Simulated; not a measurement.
**LuPt3 (AuCu3 type): zero-pressure volume and bulk modulus with rPW86-PBE + rVV10**

One table from this session's results is given with a row withheld; the runs are named, their logs left out.

Method: DFT rPW86-PBE + rVV10, scalar-relativistic, plane waves, PAW.

### The system as given

The structure is cubic, space group Pm-3m (No. 221). Conventional cell: a = 4.027 Å, b = 4.027 Å, c = 4.027 Å, α = 90.00°, β = 90.00°, γ = 90.00°. Lu (site symmetry m-3m) has 12 Pt at 2.85 Å as nearest neighbours. Pt (site symmetry 4/mmm) is surrounded by 4 Lu at 2.85 Å and 8 Pt at 2.85 Å.

Structure file:

```
Lu Pt
1.0
     4.02700    0.00000    0.00000
     0.00000    4.02700    0.00000
     0.00000    0.00000    4.02700
Lu Pt
1 3
Direct
  0.00000 0.00000 0.00000
  0.00000 0.50000 0.50000
  0.50000 0.50000 0.00000
  0.50000 0.00000 0.50000
```

An earlier run on this cell at PBE gave 8.78 GPa at 16.326 Å³/atom (8×8×8 mesh), no gap. The cell is compressed at this level.

Set-up of the first run:

Input file input.yaml:

```yaml
crystal:
  lattice:
    - [4.0270006643, 0.0, 0.0]
    - [0.0, 4.0270006643, 0.0]
    - [0.0, 0.0, 4.0270006643]
  atoms:
    - { symbol: Lu, position: [0.0, 0.0, 0.0] }
    - { symbol: Pt, position: [0.0, 0.5, 0.5] }
    - { symbol: Pt, position: [0.5, 0.5, 0.0] }
    - { symbol: Pt, position: [0.5, 0.0, 0.5] }
basis:
  ecutwfc: 420
  ecutrho_ratio: 4
kpoints:
  mp_grid: { grid: [8, 8, 8] }
hamiltonian:
  xc: { exchange: rpw86, correlation: pbe }
  dispersion: rvv10
scf:
  occupations: { method: gaussian, width: 0.05 }
output:
  forces: true
  stress: true
  eigenvalues: true
```

Launch:

```
> dft run input.yaml --threads 4 --pin off --max-ram 6144MiB --backend cpu --events-out ev --progress --plain --runs-dir out
```

Steps of the session up to this table: At the given cell; Stepping to 17.885 Å³/atom; Stepping to 17.497 Å³/atom; Volume × 0.98 of the new zero; Volume × 1.02 of the new zero; Volume × 0.96 of the new zero; Volume × 1.04 of the new zero.

One of the session's tables, all rows but one given; the rest of the session is left out.

It belongs to the step «Energy and pressure against volume». 

| volume (Å³/atom) | energy (meV/atom) | pressure (GPa) |
| --- | --- | --- |
| 16.798 | 16.43 | 7.85 |
| 17.148 | 3.90 | 3.66 |
| 17.497 | 0.00 | -0.04 |
| 17.847 | ? | ? |
| 18.197 | 14.29 | -6.28 |

Q: Estimate the row for volume (Å³/atom) = 17.847 from the others.

Worked estimate for «energy (meV/atom)». A straight line through the neighbours (17.497, 0.00) and (18.197, 14.29) gives 0.00 + (14.29 − 0.00) × (17.847 − 17.497) / (18.197 − 17.497) = 7.15; a parabola fitted to 3 rows on both sides gives 3.46.

The run gave: energy (meV/atom): 3.74; pressure (GPa): -3.34. In «energy (meV/atom)» the line misses by +3.41 and the parabola by -0.28.

Timing: 8 of the runs behind this (inputs of 4 atoms) took 1.3 to 2 s of wall time each (median 1.4 s), on 4 threads of Intel Xeon 6975P-C (Granite Rapids). Among them: PBE single point, 2 s. The hosts were shared, and the program was a development build.
